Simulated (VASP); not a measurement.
# AgCl in VASP: one cell, several levels of theory

AgCl (rocksalt) is computed at one geometry. Runs: PBE, r2SCAN. The results are then set beside those of the unnamed code for the same cell.

Program: VASP 6.6.1. PAW datasets, plane waves. Calculated at 0 K for a non-magnetic cell.

**The experiment to reproduce.**

A printed reference work, data compilation reports, for a bulk crystal of AgCl: band gap 3.249 eV (indirect).

The results are compared with them further down.

## Step 1: The structure to begin with

The cell comes from an earlier relaxation with r2SCAN in another program.

The symmetry is Fm-3m (No. 225, cubic); conventional cell a = 5.546 Å, 21.33 Å³ an atom. Around Ag lie 6 Cl at 2.77 Å; around Cl lie 6 Ag at 2.77 Å.

Structure file:

```cif
data_structure
_symmetry_space_group_name_H-M 'P 1'
_symmetry_Int_Tables_number 1
_cell_length_a 3.9219
_cell_length_b 3.9219
_cell_length_c 3.9219
_cell_angle_alpha 60.000
_cell_angle_beta 60.000
_cell_angle_gamma 60.000
_cell_volume 42.65
loop_
_atom_site_label
_atom_site_type_symbol
_atom_site_fract_x
_atom_site_fract_y
_atom_site_fract_z
_atom_site_occupancy
Ag1 Ag 0.00000 0.00000 0.00000 1
Cl1 Cl 0.50000 0.50000 0.50000 1
```

## Step 2: PBE at this geometry

Input file INCAR:

```
ENCUT = 520.000000
SIGMA = 0.020000
EDIFF = 1.00e-07
GGA = PE
PREC = Accurate
IBRION = -1
ISIF = 2
ISMEAR = -1
NBANDS = 16
NELM = 120
NSW = 0
LASPH = .TRUE.
LCHARG = .FALSE.
LWAVE = .FALSE.
LREAL = .FALSE.
```

Input file KPOINTS:

```
KPOINTS created by Atomic Simulation Environment
0
Gamma
8 8 8
0 0 0
```

Input file KPOINTS_OPT:

```
special points
8
Reciprocal
0.0000000000 0.0000000000 0.0000000000 1
0.5000000000 0.0000000000 0.5000000000 1
0.6250000000 0.2500000000 0.6250000000 1
0.3750000000 0.3750000000 0.7500000000 1
0.5000000000 0.5000000000 0.5000000000 1
0.5000000000 0.2500000000 0.7500000000 1
0.0375000000 0.0375000000 0.0750000000 1
0.0000000000 0.0000000000 0.5000000000 1
```

Input file POSCAR:

```
Ag Cl
 1.0000000000000000
     0.0000000000000000    2.7731838141105607    2.7731838141105607
     2.7731838141105607    0.0000000000000000    2.7731838141105607
     2.7731838141105607    2.7731838141105607    0.0000000000000000
 Ag  Cl
   1   1
Cartesian
 -0.0000000000000000  0.0000000000000000 -0.0000000000000000
  2.7731838141105603  2.7731838141105603  2.7731838141105603
```

The run uses the recommended PBE PAW datasets (18 valence electrons a neutral cell).

Launch:

```sh
> mpirun -np 1 vasp_std
```

Printed to the terminal (iteration lines stand in OSZICAR):

```text
POSCAR found type information on POSCAR AgCl
 POSCAR found :  2 types and       2 ions
 LDA part: xc-table for (Slater+PW92), standard interpolation
 POSCAR, INCAR and KPOINTS ok, starting setup
 FFT: planning ... GRIDC
 FFT: planning ... GRID_SOFT
 FFT: planning ... GRID
 WAVECAR not read
 entering main loop
 Start KPOINTS_OPT (optional k-point list driver)
k-point batch [1-8\8]
```

OSZICAR:

```text
N       E                     dE             d eps       ncg     rms          rms(c)
DAV:   1     0.103649114677E+03    0.10365E+03   -0.87326E+03   928   0.102E+03
DAV:   2    -0.175808208960E+01   -0.10541E+03   -0.96588E+02  1160   0.226E+02
DAV:   3    -0.555047318058E+01   -0.37924E+01   -0.37846E+01  1192   0.451E+01
DAV:   4    -0.557737181581E+01   -0.26899E-01   -0.26897E-01  1144   0.409E+00
DAV:   5    -0.557773999705E+01   -0.36818E-03   -0.36818E-03  1184   0.470E-01    0.616E+00
DAV:   6    -0.539893769854E+01    0.17880E+00   -0.24529E-01  1144   0.642E+00    0.400E+00
DAV:   7    -0.539497483657E+01    0.39629E-02   -0.95695E-02  1112   0.206E+00    0.197E+00
DAV:   8    -0.539429593381E+01    0.67890E-03   -0.46255E-03  1064   0.701E-01    0.311E-01
DAV:   9    -0.539437361587E+01   -0.77682E-04   -0.50003E-04  1152   0.278E-01    0.386E-02
DAV:  10    -0.539443847590E+01   -0.64860E-04   -0.91921E-05  1128   0.847E-02    0.291E-02
DAV:  11    -0.539444263249E+01   -0.41566E-05   -0.47608E-06  1144   0.154E-02    0.351E-03
DAV:  12    -0.539444272174E+01   -0.89248E-07   -0.43950E-07  1064   0.523E-03
   1 F= -.53944427E+01 E0= -.53944427E+01  d E =-.199840E-11
       N       E                     dE             ncg
DAV:   1     0.113636893442E+04   -0.30505E+04      256
DAV:   2     0.322771703661E+03   -0.81360E+03      320
DAV:   3     0.295824578072E+03   -0.26947E+02      312
DAV:   4     0.295654777456E+03   -0.16980E+00      336
DAV:   5     0.295652454106E+03   -0.23234E-02      320
DAV:   6     0.295652413217E+03   -0.40889E-04      312
DAV:   7     0.295652412385E+03   -0.83207E-06      352
DAV:   8     0.295652412371E+03   -0.14256E-07      280
```

The lines after F= are the extra pass for the points of KPOINTS_OPT, at fixed density; their E is not a total energy.

From OUTCAR:

```text
k-points           NKPTS =     29   k-points in BZ     NKDIM =     29   number of bands    NBANDS=     16

   NELECT =      18.0000    total number of electrons

   dimension x,y,z NGX =    30 NGY =   30 NGZ =   30
   dimension x,y,z NGXF=    60 NGYF=   60 NGZF=   60

  energy-cutoff  :      520.00
  volume of cell :       42.65
      direct lattice vectors                 reciprocal lattice vectors
     0.000000000  2.773183814  2.773183814    -0.180298182  0.180298182  0.180298182
     2.773183814  0.000000000  2.773183814     0.180298182 -0.180298182  0.180298182
     2.773183814  2.773183814  0.000000000     0.180298182  0.180298182 -0.180298182

 k-points in reciprocal lattice and weights: KPOINTS created by Atomic Simulation Env
   0.00000000  0.00000000  0.00000000       0.002
   0.12500000  0.00000000  0.00000000       0.016
   0.25000000  0.00000000  0.00000000       0.016
   0.37500000  0.00000000  0.00000000       0.016
   0.50000000  0.00000000  0.00000000       0.008
   0.12500000  0.12500000  0.00000000       0.012
   0.25000000  0.12500000  0.00000000       0.047
   0.37500000  0.12500000  0.00000000       0.047
[... 21 more k-points ...]

 E-fermi :   4.2869

 k-point     1 :       0.0000    0.0000    0.0000
  band No.  band energies     occupation
      1     -11.3312      2.00000
      2       1.3778      2.00000
      3       1.3778      2.00000
      4       1.3778      2.00000
      5       1.4188      2.00000
      6       1.4188      2.00000
      7       1.4946      2.00000
      8       1.4946      2.00000
      9       1.4946      2.00000
     10       4.7257      0.00000
     11      14.6717      0.00000
     12      14.6717      0.00000
     13      14.6717      0.00000
     14      16.2018      0.00000
     15      17.1335      0.00000
     16      17.1335      0.00000

 k-point     2 :       0.1250    0.0000    0.0000
  band No.  band energies     occupation
      1     -11.2713      2.00000
      2       0.6670      2.00000
      3       0.7259      2.00000
      4       0.7259      2.00000
      5       1.4322      2.00000
      6       1.4322      2.00000
      7       1.6638      2.00000
      8       2.2555      2.00000
      9       2.2555      2.00000
     10       5.4370      0.00000
     11      13.3033      0.00000
     12      14.3369      0.00000
     13      14.3369      0.00000
     14      15.8598      0.00000
     15      15.8598      0.00000
     16      16.5618      0.00000

 k-point     3 :       0.2500    0.0000    0.0000
  band No.  band energies     occupation
      1     -11.1207      2.00000
      2      -0.3608      2.00000
      3       0.1523      2.00000
      4       0.1523      2.00000
      5       1.5578      2.00000
      6       1.5578      2.00000
      7       1.8150      2.00000
      8       3.0162      2.00000
      9       3.0162      2.00000
     10       6.7534      0.00000
     11      11.6358      0.00000
     12      13.0178      0.00000
     13      13.0178      0.00000
     14      16.0981      0.00000
     15      16.0981      0.00000
     16      16.4249      0.00000

 k-point     4 :       0.3750    0.0000    0.0000
  band No.  band energies     occupation
      1     -10.9605      2.00000
      2      -1.1366      2.00000
      3      -0.2130      2.00000
      4      -0.2130      2.00000
      5       1.6885      2.00000
      6       1.6885      2.00000
      7       1.9790      2.00000
      8       3.5936      2.00000
      9       3.5936      2.00000
     10       7.7742      0.00000
     11      10.5933      0.00000
     12      11.9059      0.00000
     13      11.9059      0.00000
     14      16.7565      0.00000
     15      16.9602      0.00000
     16      16.9602      0.00000

 k-point     5 :       0.5000    0.0000    0.0000
  band No.  band energies     occupation
      1     -10.8910      2.00000
      2      -1.4216      2.00000
      3      -0.3381      2.00000
      4      -0.3381      2.00000
      5       1.7442      2.00000
      6       1.7442      2.00000
      7       2.0570      2.00000
      8       3.8168      2.00000
      9       3.8168      2.00000
     10       8.0611      0.00000
     11      10.3506      0.00000
     12      11.4904      0.00000
     13      11.4904      0.00000
     14      17.3991      0.00000
     15      17.5441      0.00000
     16      17.5441      0.00000

[... the tables of k-points 6 to 29 left out ...]

  Total        0.3908550      0.3908550      0.3908550      0.0000000     -0.0000000      0.0000000
  in kB       14.6811562     14.6811562     14.6811562      0.0000000     -0.0000000      0.0000000
  external PRESSURE =      14.6811562 kB  Pullay stress =       0.0000000 kB

 POSITION                                       TOTAL-FORCE (eV/Angst)
 -----------------------------------------------------------------------------------
      0.00000      0.00000      0.00000         0.000000      0.000000      0.000000
      2.77318      2.77318      2.77318        -0.000000     -0.000000     -0.000000
 -----------------------------------------------------------------------------------
    total drift:                               -0.000000      0.000000      0.000000

  FREE ENERGIE OF THE ION-ELECTRON SYSTEM (eV)
  ---------------------------------------------------
  free  energy   TOTEN  =        -5.3944427217 eV

  energy  without entropy=       -5.3944427217  energy(sigma->0) =       -5.39444272
```

Hardware: 1 MPI rank of Intel Xeon Platinum 8488C, shared host.

The levels at the points of KPOINTS_OPT are read from vasprun.xml.

Levels at the named points, in eV from the top of band v (v: the last filled band by count, c: the next):

```tsv
point	v−1	v	c	c+1
Γ	-2.32	-2.32	0.91	10.85
X	-1.95	-1.87	2.38	8.03
U	-1.65	-1.04	3.61	7.27
K	-1.65	-1.04	3.61	7.27
L	0.00	0.00	4.24	6.53
W	-1.95	-1.18	4.20	7.89
```

PBE gives an indirect gap of 0.91 eV, from L to Γ; the least direct gap is 3.00 eV. The pressure is 1.47 GPa; the forces vanish within 0.01 eV/Å.

## Step 3: r2SCAN at this geometry

Input file INCAR:

```
ENCUT = 520.000000
SIGMA = 0.010000
EDIFF = 1.00e-07
ALGO = Normal
METAGGA = R2SCAN
PREC = Accurate
IBRION = -1
ISIF = 2
ISMEAR = 0
NBANDS = 16
NELM = 120
NSW = 0
LASPH = .TRUE.
LCHARG = .FALSE.
LWAVE = .FALSE.
LREAL = .FALSE.
```

KPOINTS is that of step 2.

KPOINTS_OPT is that of step 2.

POSCAR is that of step 2.

Launch:

```sh
> mpirun -np 1 vasp_std
```

Printed to the terminal (iteration lines stand in OSZICAR):

```text
POSCAR found type information on POSCAR AgCl
 POSCAR found :  2 types and       2 ions
 -----------------------------------------------------------------------------
|                                                                             |
|                                                                             |
|     You enforced a specific xc type in the INCAR file but a different       |
|     I HOPE YOU KNOW WHAT YOU ARE DOING!                                     |
|                                                                             |
 -----------------------------------------------------------------------------

 LDA part: xc-table for (None), standard interpolation
 POSCAR, INCAR and KPOINTS ok, starting setup
 FFT: planning ... GRIDC
 FFT: planning ... GRID_SOFT
 FFT: planning ... GRID
 WAVECAR not read
 entering main loop
 Start KPOINTS_OPT (optional k-point list driver)
k-point batch [1-8\8]
```

OSZICAR:

```text
N       E                     dE             d eps       ncg     rms          rms(c)
DAV:   1     0.774179928948E+02    0.77418E+02   -0.88355E+03   928   0.104E+03
DAV:   2    -0.298073092944E+02   -0.10723E+03   -0.98151E+02  1152   0.230E+02
DAV:   3    -0.336852413491E+02   -0.38779E+01   -0.38697E+01  1192   0.460E+01
DAV:   4    -0.337133893095E+02   -0.28148E-01   -0.28146E-01  1136   0.421E+00
DAV:   5    -0.337138208044E+02   -0.43149E-03   -0.43149E-03  1216   0.517E-01    0.649E+00
DAV:   6    -0.287138237710E+02    0.50000E+01   -0.36087E+00   928   0.201E+01    0.611E+00
DAV:   7    -0.286546560493E+02    0.59168E-01   -0.16751E-01  1072   0.410E+00    0.394E+00
DAV:   8    -0.286421894538E+02    0.12467E-01   -0.11577E-01  1008   0.382E+00    0.821E-01
DAV:   9    -0.286439439103E+02   -0.17545E-02   -0.51988E-03  1192   0.715E-01    0.399E-01
DAV:  10    -0.286432049749E+02    0.73894E-03   -0.20485E-03  1104   0.499E-01    0.965E-02
DAV:  11    -0.286432263938E+02   -0.21419E-04   -0.43840E-04  1144   0.167E-01    0.482E-02
DAV:  12    -0.286432171207E+02    0.92731E-05   -0.31634E-05  1168   0.671E-02    0.187E-02
DAV:  13    -0.286432178703E+02   -0.74961E-06   -0.10687E-05  1056   0.336E-02    0.141E-03
DAV:  14    -0.286432180154E+02   -0.14517E-06   -0.18788E-07  1080   0.394E-03    0.134E-03
DAV:  15    -0.286432179603E+02    0.55123E-07   -0.55314E-08   552   0.279E-03
   1 F= -.28643218E+02 E0= -.28643218E+02  d E =-.161601E-76
       N       E                     dE             ncg
DAV:   1     0.110874559583E+04   -0.30782E+04      256
DAV:   2     0.266829259703E+03   -0.84192E+03      320
DAV:   3     0.239846988722E+03   -0.26982E+02      312
DAV:   4     0.239664909476E+03   -0.18208E+00      336
DAV:   5     0.239661962715E+03   -0.29468E-02      320
DAV:   6     0.239661898093E+03   -0.64623E-04      320
DAV:   7     0.239661896391E+03   -0.17014E-05      344
DAV:   8     0.239661896349E+03   -0.42485E-07      296
```

OUTCAR, selected sections:

```text
k-points           NKPTS =     29   k-points in BZ     NKDIM =     29   number of bands    NBANDS=     16

   NELECT =      18.0000    total number of electrons

   dimension x,y,z NGX =    30 NGY =   30 NGZ =   30
   dimension x,y,z NGXF=    60 NGYF=   60 NGZF=   60

  energy-cutoff  :      520.00
  volume of cell :       42.65
      direct lattice vectors                 reciprocal lattice vectors
     0.000000000  2.773183814  2.773183814    -0.180298182  0.180298182  0.180298182
     2.773183814  0.000000000  2.773183814     0.180298182 -0.180298182  0.180298182
     2.773183814  2.773183814  0.000000000     0.180298182  0.180298182 -0.180298182

 k-points in reciprocal lattice and weights: KPOINTS created by Atomic Simulation Env
   0.00000000  0.00000000  0.00000000       0.002
   0.12500000  0.00000000  0.00000000       0.016
   0.25000000  0.00000000  0.00000000       0.016
   0.37500000  0.00000000  0.00000000       0.016
   0.50000000  0.00000000  0.00000000       0.008
   0.12500000  0.12500000  0.00000000       0.012
   0.25000000  0.12500000  0.00000000       0.047
   0.37500000  0.12500000  0.00000000       0.047
[... 21 more k-points ...]

 E-fermi :   3.6657

 k-point     1 :       0.0000    0.0000    0.0000
  band No.  band energies     occupation
      1     -12.2768      2.00000
      2       1.0916      2.00000
      3       1.0916      2.00000
      4       1.0916      2.00000
      5       1.1043      2.00000
      6       1.1043      2.00000
      7       1.1043      2.00000
      8       1.1552      2.00000
      9       1.1552      2.00000
     10       4.9589      0.00000
     11      14.8744      0.00000
     12      14.8744      0.00000
     13      14.8744      0.00000
     14      16.3016      0.00000
     15      17.7494      0.00000
     16      17.7494      0.00000

 k-point     2 :       0.1250    0.0000    0.0000
  band No.  band energies     occupation
      1     -12.2173      2.00000
      2       0.3112      2.00000
      3       0.3692      2.00000
      4       0.3692      2.00000
      5       1.1588      2.00000
      6       1.1588      2.00000
      7       1.3770      2.00000
      8       1.9448      2.00000
      9       1.9448      2.00000
     10       5.6454      0.00000
     11      13.4956      0.00000
     12      14.6033      0.00000
     13      14.6033      0.00000
     14      16.2479      0.00000
     15      16.2479      0.00000
     16      16.8912      0.00000

 k-point     3 :       0.2500    0.0000    0.0000
  band No.  band energies     occupation
      1     -12.0679      2.00000
      2      -0.7217      2.00000
      3      -0.2242      2.00000
      4      -0.2242      2.00000
      5       1.2826      2.00000
      6       1.2826      2.00000
      7       1.5443      2.00000
      8       2.7240      2.00000
      9       2.7240      2.00000
     10       6.9672      0.00000
     11      11.8537      0.00000
     12      13.3447      0.00000
     13      13.3447      0.00000
     14      16.4147      0.00000
     15      16.4147      0.00000
     16      16.7434      0.00000

 k-point     4 :       0.3750    0.0000    0.0000
  band No.  band energies     occupation
      1     -11.9094      2.00000
      2      -1.5075      2.00000
      3      -0.6024      2.00000
      4      -0.6024      2.00000
      5       1.4111      2.00000
      6       1.4111      2.00000
      7       1.7081      2.00000
      8       3.3110      2.00000
      9       3.3110      2.00000
     10       7.9821      0.00000
     11      10.8805      0.00000
     12      12.2275      0.00000
     13      12.2275      0.00000
     14      17.0261      0.00000
     15      17.3101      0.00000
     16      17.3101      0.00000

 k-point     5 :       0.5000    0.0000    0.0000
  band No.  band energies     occupation
      1     -11.8409      2.00000
      2      -1.7970      2.00000
      3      -0.7320      2.00000
      4      -0.7320      2.00000
      5       1.4658      2.00000
      6       1.4658      2.00000
      7       1.7842      2.00000
      8       3.5362      2.00000
      9       3.5362      2.00000
     10       8.2422      0.00000
     11      10.6982      0.00000
     12      11.8089      0.00000
     13      11.8089      0.00000
     14      17.6210      0.00000
     15      17.9249      0.00000
     16      17.9249      0.00000

[... the tables of k-points 6 to 29 left out ...]

  Total       -0.0292660     -0.0292660     -0.0292660      0.0000000      0.0000000     -0.0000000
  in kB       -1.0992809     -1.0992809     -1.0992809      0.0000000      0.0000000     -0.0000000
  external PRESSURE =      -1.0992809 kB  Pullay stress =       0.0000000 kB

 POSITION                                       TOTAL-FORCE (eV/Angst)
 -----------------------------------------------------------------------------------
      0.00000      0.00000      0.00000        -0.000000     -0.000000     -0.000000
      2.77318      2.77318      2.77318         0.000000      0.000000      0.000000
 -----------------------------------------------------------------------------------
    total drift:                               -0.000000      0.000000      0.000000

  FREE ENERGIE OF THE ION-ELECTRON SYSTEM (eV)
  ---------------------------------------------------
  free  energy   TOTEN  =       -28.6432179603 eV

  energy  without entropy=      -28.6432179603  energy(sigma->0) =      -28.64321796
```

Hardware: 1 MPI rank of Intel Xeon Platinum 8488C, shared host.

The levels at the points of KPOINTS_OPT are read from vasprun.xml.

Near the gap, in eV above the top of the last filled band v; c is the band after it:

```tsv
point	v−1	v	c	c+1
Γ	-2.38	-2.38	1.42	11.34
X	-1.95	-1.84	2.93	8.35
U	-1.62	-1.04	4.16	7.72
K	-1.62	-1.04	4.16	7.72
L	0.00	0.00	4.71	7.16
W	-1.93	-1.13	4.73	8.37
```

Gap with r2SCAN: 1.42 eV, valence top at L, conduction bottom at Γ. Least direct gap: 3.55 eV. The pressure is -0.11 GPa; the forces vanish within 0.01 eV/Å.

## Step 4: Results

```
 level  gap (eV)  pressure (GPa)  unnamed: gap (eV)  unnamed: pressure (GPa)
   PBE      0.91            1.47              0.91                    1.61
r2SCAN      1.42           -0.11              1.48                   -0.04
```

**Reading.** The gap spans 0.91 eV (PBE) to 1.42 eV (r2SCAN). A measured gap is 3.249 eV (indirect; a printed reference work, data compilation). The misses are: PBE -2.34, r2SCAN -1.83 eV; r2SCAN comes nearest. So large a miss can be the level of theory's own, or it may mean another phase, state or a wrong row. The calculation is for fixed nuclei; the measurement holds lattice motion too. At this one volume the pressure spans -0.1 GPa (r2SCAN) to 1.5 GPa (PBE): PBE wants the largest cell and r2SCAN the smallest. The two programs agree on the gap within 0.06 eV, far less than the spread between functionals. Datasets and cutoffs are each program's own. VASP's cell holds 18 valence electrons and the unnamed code's 26.

Wall-clock times with 2 atoms in the input: PBE single point, 24 s; r2SCAN single point, 92 s. They ran on one MPI rank of Intel Xeon Platinum 8488C. Each time covers all that its run computed. The machines were shared, so the times are rough.
